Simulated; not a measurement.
Theory: DFT PBE, scalar-relativistic, plane waves, PAW. All cells share a 420 eV cutoff and Γ-centred k meshes spaced at most about 0.3 Å⁻¹ (about 0.25 or finer for metals, 2π included). No spin polarisation.

Each guess is relaxed in cell and atoms at zero pressure, on a coarse mesh first where it starts far from rest and then on a converged one. The steps can't lower the symmetry of the start, but it can rise. Energies are static (0 K, no zero-point motion).

Two unrelaxed guesses for LiW₆S:

A.

```cif
data_structure
_symmetry_space_group_name_H-M 'Fm-3m'
_symmetry_Int_Tables_number 225
_cell_length_a 8.1758
_cell_length_b 8.1758
_cell_length_c 8.1758
_cell_angle_alpha 90.000
_cell_angle_beta 90.000
_cell_angle_gamma 90.000
_cell_volume 546.50
loop_
_atom_site_label
_atom_site_type_symbol
_atom_site_symmetry_multiplicity
_atom_site_Wyckoff_symbol
_atom_site_fract_x
_atom_site_fract_y
_atom_site_fract_z
_atom_site_occupancy
Li1 Li 4 a 0.00000 0.00000 0.00000 1
W1 W 24 d 0.00000 0.75000 0.75000 1
S1 S 4 b 0.50000 0.00000 0.00000 1
```

B.

```cif
data_structure
_symmetry_space_group_name_H-M 'Pm-3m'
_symmetry_Int_Tables_number 221
_cell_length_a 4.3650
_cell_length_b 4.3650
_cell_length_c 4.3650
_cell_angle_alpha 90.000
_cell_angle_beta 90.000
_cell_angle_gamma 90.000
_cell_volume 83.16
loop_
_atom_site_label
_atom_site_type_symbol
_atom_site_symmetry_multiplicity
_atom_site_Wyckoff_symbol
_atom_site_fract_x
_atom_site_fract_y
_atom_site_fract_z
_atom_site_occupancy
Li1 Li 1 b 0.50000 0.50000 0.50000 1
W1 W 3 c 0.00000 0.50000 0.50000 1
W2 W 3 d 0.50000 0.00000 0.00000 1
S1 S 1 a 0.00000 0.00000 0.00000 1
```

Question: Where do they end, and which end is lower?

Answer: A ends lower, by 0.69 eV/atom. A: Fm-3m at 17.1 Å³/atom → Fm-3m at 15.4 Å³/atom; B: Pm-3m at 10.4 Å³/atom → Pm-3m at 17.2 Å³/atom. Counting Li or W atoms around S (for each partner element, those within 1.25 times its shortest distance or 1.15 times the sum of covalent radii, where it is the nearest in units of that sum or under 1.3), the end of A has S 12 and the end of B has S 6. End of A. Conventional cell: a = 7.901 Å. Around Li lie 12 W at 2.79 Å; W is surrounded by 2 Li at 2.79 Å, 2 S at 2.79 Å and 8 W at 2.79 Å; S is surrounded by 12 W at 2.79 Å. End of B. Conventional cell: a = 5.161 Å. Around Li lie 6 W at 2.58 Å; W on its first site has 2 Li at 2.58 Å and 4 W at 2.58 Å; around S lie 6 W at 2.58 Å; 1 more site not described.

Ends held by symmetry can be saddle points. Even the lowest of the cells shown lies +0.71 eV/atom against the elements. Spin–orbit coupling, which can matter for W, is left out. A magnetic state wasn't ruled out in cells without spin, among them Fm-3m, Pm-3m. Some structure types and database cells were kept out of the candidates from the start, so a known form may be missing.
